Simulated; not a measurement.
Put Nb₃GeP₃S in P4/mmm (No. 123): Nb on 2h and 1b; Ge on 1a; P on 2g and 1d; S on 1c. The guess for Nb₃GeP₃S was made by a generator: species swapped into a database cell of Li3CuOF3, with Nb on the Li sites, Ge on the Cu sites, S on the O sites and P on the F sites.

Theory: DFT PBE, scalar-relativistic, plane waves, PAW. Cutoff 420 eV, Γ-centred mesh, Gaussian smearing, no spin polarisation.

Energies over the elements count from the elements' standard structures at the same level, with no fitted energy shifts. The references include black phosphorus.

**Question.** Give the relaxed lattice parameters and positions.

**Answer.**

Space group P4/mmm (No. 123). a = 3.596 Å, b = 3.596 Å, c = 10.526 Å, α = 90.00°, β = 90.00°, γ = 90.00°
```tsv
atom	site	symmetry	x	y	z
Nb	2h	4mm	0.5000	0.5000	0.2789
Nb	1b	4/mmm	0.0000	0.0000	0.5000
Ge	1a	4/mmm	0.0000	0.0000	0.0000
P	2g	4mm	0.0000	0.0000	0.2404
P	1d	4/mmm	0.5000	0.5000	0.5000
S	1c	4/mmm	0.5000	0.5000	0.0000
```

Nb on a site of symmetry 4mm is surrounded by 1 P at 2.33 Å, 4 P at 2.57 Å and 1 S at 2.94 Å; Ge is surrounded by 2 P at 2.53 Å and 4 S at 2.54 Å; P on a site of symmetry 4mm is surrounded by 1 Ge at 2.53 Å, 4 Nb at 2.57 Å and 1 Nb at 2.73 Å; S is surrounded by 4 Ge at 2.54 Å and 2 Nb at 2.94 Å; 2 more sites not described. Another local minimum with the same sites may exist.

**Question.** And its energy and gap?

**Answer.** The energy over the elements is −0.52 eV/atom and the gap on the 8×8×4 mesh of the 8-atom cell is 0 eV (a metal).

The last run used Gaussian smearing of 0.10 eV. The reference forms of P and S are held partly by dispersion forces, which this level lacks. A later test with randomly moved atoms led to a structure 24 meV/atom lower, so this end is a saddle point or a shallow minimum. Another cell of the same search, in P4mm, lies 24 meV/atom lower, so this cell isn't the stable form at this level.

Wall time of the runs with 8 atoms in the input, where recorded: PBE single point, 17 s; PBE cell relaxation (4 runs), 16 s to 3.3 min each. They ran on one thread of Intel Xeon Platinum 8488C (Sapphire Rapids). Launch command: `dft run input.yaml --threads 1 --pin off --max-ram 2560MiB --backend cpu --events-out ev --progress --plain --runs-dir out`. This isn't a like-for-like benchmark. The hosts were shared, and the program was a development build.
